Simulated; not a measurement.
Space group F-43m (No. 216). a = 5.179 Å, b = 5.179 Å, c = 5.179 Å, α = 90.00°, β = 90.00°, γ = 90.00°
```tsv
atom	site	symmetry	x	y	z
Be	4b	-43m	0.5000	0.0000	0.0000
Se	4c	-43m	0.2500	0.2500	0.2500
```

Equation of state of this BeSe structure (not necessarily the ground state), with shape and atoms relaxed at each volume where symmetry leaves them free. Method: DFT PBE, scalar-relativistic, plane waves, PAW.

Cutoff 420 eV; k points 8×8×8 on the computed 2-atom cell (Γ-centred); Gaussian smearing, width 0.02 eV; no spin polarisation.

```tsv
V (Å³/atom)	E − E(largest V) (meV/atom)	P (GPa)	gap on mesh (eV)
15.278	36.22	12.24	2.38
15.799	2.74	8.45	2.46
16.320	-19.29	5.19	2.54
16.841	-31.49	2.38	2.61
17.362	-35.20	-0.04	2.68
17.883	-31.58	-2.13	2.73
18.404	-21.63	-3.94	2.79
19.098	0.00	-5.97	2.85
```

Problem. Fit a third-order Birch–Murnaghan equation, E = E0 + (9V0B0/16)·[(x − 1)³B0' + (x − 1)²(6 − 4x)] with x = (V0/V)^(2/3), to E(V).

Solution. V0 = 17.35 Å³/atom, B0 = 75 GPa, B0' = 3.9.

The cell was reached from a generator's guess, though it ends in a space group that the part of the Crystallography Open Database at hand lists for this formula.

Of two of the runs behind this (PBE cell relaxation; inputs of 2 to 8 atoms), the shorter took 3.1 s of wall time and the longer 41 s, on one thread of Intel Xeon Platinum 8259CL (Skylake/Cascade Lake). The hosts were shared, and the program was a development build.
